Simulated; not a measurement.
# Lu-175 NMR of the central transition in LuPO₄

Cell: a COD entry (listed for 1073 K), its atoms then relaxed with PBE in this cell.

```cif
data_LuPO4
_symmetry_space_group_name_H-M 'I4_1/amd:1'
_symmetry_Int_Tables_number 141
_cell_length_a 6.8214
_cell_length_b 6.8214
_cell_length_c 5.9893
_cell_angle_alpha 90.000
_cell_angle_beta 90.000
_cell_angle_gamma 90.000
loop_
_atom_site_label
_atom_site_type_symbol
_atom_site_symmetry_multiplicity
_atom_site_Wyckoff_symbol
_atom_site_fract_x
_atom_site_fract_y
_atom_site_fract_z
Lu Lu 4 a 0.0000 0.5000 0.2500
P P 4 b 0.0000 0.0000 0.5000
O O 16 h 0.0000 0.1770 0.3372
```

One atom of each set is listed; the run and its k-mesh use a cell of 12 atoms with edges of 5.68, 5.68, 5.68 Å.

Method: Kohn–Sham DFT, r2SCAN, plane waves and PAW, scalar-relativistic, 500 eV cutoff, Γ-centred 5×5×5 k-points, Fermi–Dirac smearing 0.02 eV.

Lu-175 has I = 7/2 and Q = 3490 mb (Pyykkö 2018); at 21.1 T its Larmor frequency is ν₀ = 102.6 MHz (from the bare nuclear moment; shielding lowers the observed one by a per cent or two). Only the quadrupole interaction is simulated: positions count from each site's isotropic chemical shift, and shift anisotropy, dipolar and J coupling are left out.

**Question.** Simulate the second-order pattern (static powder, Gaussian broadening 400 kHz) of site Lu (8 O at 2.26–2.35 Å).

**Answer.** The calculation gives C_Q = -263 MHz and η = 0.00, so ν_Q = 18.8 MHz and the centre of gravity lies at -16800 ppm (-1723 kHz).

| offset (kHz) | height |
| --- | --- |
| -6245.5 | 3 |
| -5811.7 | 81 |
| -5377.9 | 100 |
| -4944.1 | 63 |
| -4510.3 | 51 |
| -4076.4 | 44 |
| -3642.6 | 40 |
| -3208.8 | 38 |
| -2775.0 | 36 |
| -2341.2 | 35 |
| -1907.3 | 33 |
| -1473.5 | 33 |
| -1039.7 | 32 |
| -605.9 | 32 |
| -172.1 | 31 |
| 261.8 | 26 |
| 695.6 | 27 |
| 1129.4 | 29 |
| 1563.2 | 31 |
| 1997.0 | 36 |
| 2430.9 | 44 |
| 2864.7 | 71 |
| 3298.5 | 58 |
| 3732.3 | 2 |

An axis of threefold or higher order runs through Lu, so V_zz lies along it and η is zero.

With ν_Q/ν₀ up to 0.18, terms beyond second order are no longer negligible.

The largest force is 0.5 eV/Å, so the atoms aren't at the calculated equilibrium and relaxing them would move these values. Without spin–orbit coupling the gradients at and beside Lu can be off by some per cent, at some sites by more.

Hardware: 1 thread of Arm Neoverse V2 (aarch64; 8 cores open to the job, memory cap 2.5 GiB, no GPU), a shared host with a load of 0.6 a core. Wall time 31 s, CPU time 31 s, peak memory 0.88 GiB.
